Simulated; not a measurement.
**ThAs in the rocksalt structure**

Computed with an electronic-structure code (plane waves, PAW, 420 eV cutoff): PBE with spin–orbit coupling, two-component spinors, 10×10×10 k-mesh, Gaussian smearing of 0.05 eV. The datasets are the program's generated set soft_2.

```
CELL_PARAMETERS angstrom
0.00000 3.00334 3.00334
3.00334 0.00000 3.00334
3.00334 3.00334 0.00000
ATOMIC_POSITIONS crystal
Th 0.50000 0.50000 0.50000
As 0.00000 0.00000 0.00000
```

The start was a prototype's sites filled with these elements; the Crystallography Open Database holds the compound in this structure.

The run above is the reference. The same cell was run again with other input settings; several of them aren't fit for production, so the rows show the settings' effect and aren't properties of the material.

| keys changed | outcome | ΔE (meV/atom) | P (GPa) | gap on the mesh (eV) | cell moment (μB) | largest force component (eV/Å) | SCF iterations | rough core-seconds | new warnings |
| --- | --- | --- | --- | --- | --- | --- | --- | --- | --- |
| none (reference) | converged | 0.0 | 0.0 | metal | 0.00 (no moment typed) | 0.000 | – | – | – |
| scf.mixing.preconditioner: "local_kerker"; kpoints.mp_grid.grid: [10, 10, 10] → [12, 12, 12]; scf.convergence.dr2_threshold: 1e-05 | converged | -2.9 | 0.0 | metal | 0.00 (no moment typed) | 0.000 | 5 | 21 | force scf threshold loose; stress scf threshold loose |
| hamiltonian.xc: "pbe" → "rpbe" | converged | – | 1.6 | metal | 0.00 (no moment typed) | 0.000 | 7 | 16 | – |
| hamiltonian.dispersion: "d3bjatm"; scf.lower_state_search: "light"; kpoints.mp_grid.grid: [10, 10, 10] → [3, 3, 3] | converged | – | -1.8 | metal | 0.00 (no moment typed) | 0.000 | 7 | 2.6 | – |
| basis.ecutwfc: 420 → "700 eV"; scf.occupations.method: "gaussian" → "cold"; scf.occupations.width: 0.05 → 0.2; hamiltonian.hubbard: {"sites": [{"species": "Th", "l": "f", "u_eff": 2.0}], "double_counting": "fll"} | converged | – | 1.0 | metal | 0.00 (no moment typed) | 0.000 | 8 | 60 | filled band counts differ across k points |
| scf.initial_density.chi_scale: 0.3; hamiltonian.hubbard: {"sites": [{"species": "Th", "l": "f", "u_eff": 6.0}], "double_counting": "fll"} | converged | – | 3.2 | metal | 0.00 (no moment typed) | 0.000 | 8 | 40 | filled band counts differ across k points |
| scf.eigensolver.kind: "davidson"; basis.precision: "f64" | converged | 0.0 | 0.0 | metal | 0.00 (no moment typed) | 0.000 | 8 | 40 | – |

ΔE is the energy with the smearing extrapolated to zero. It is left out where the change alters the Hamiltonian or the spin treatment. The varied runs start from atomic densities (corrected by the program's trained start where that serves), with the default search for lower states unless a row changes it.

(1) What happens with these changes: kpoints.mp_grid.grid: [10, 10, 10] → [15, 15, 15]; scf.eigensolver.kind: "davidson"; basis.precision: "f64"; basis.ecutwfc: 420 → "25.7 Ry"?

Answer:

(1) outcome converged, ΔE (meV/atom) 3.7, P (GPa) 0.0, gap on the mesh (eV) metal, cell moment (μB) 0.00 (no moment typed), largest force component (eV/Å) 0.000, SCF iterations 9, rough core-seconds 80, new warnings cutoff below recommended.

The pair part of a dispersion correction pulls inward (a three-body part mostly pushes out), and in metals and ionic crystals with large ions it often overbinds.

1 further run (cut off, refused for memory, with changed atoms or starts, or in doubt) is left out.

Hardware for the timed runs behind this: 4 threads of Arm Neoverse V1. The hosts were shared with other jobs. The program was a development build.
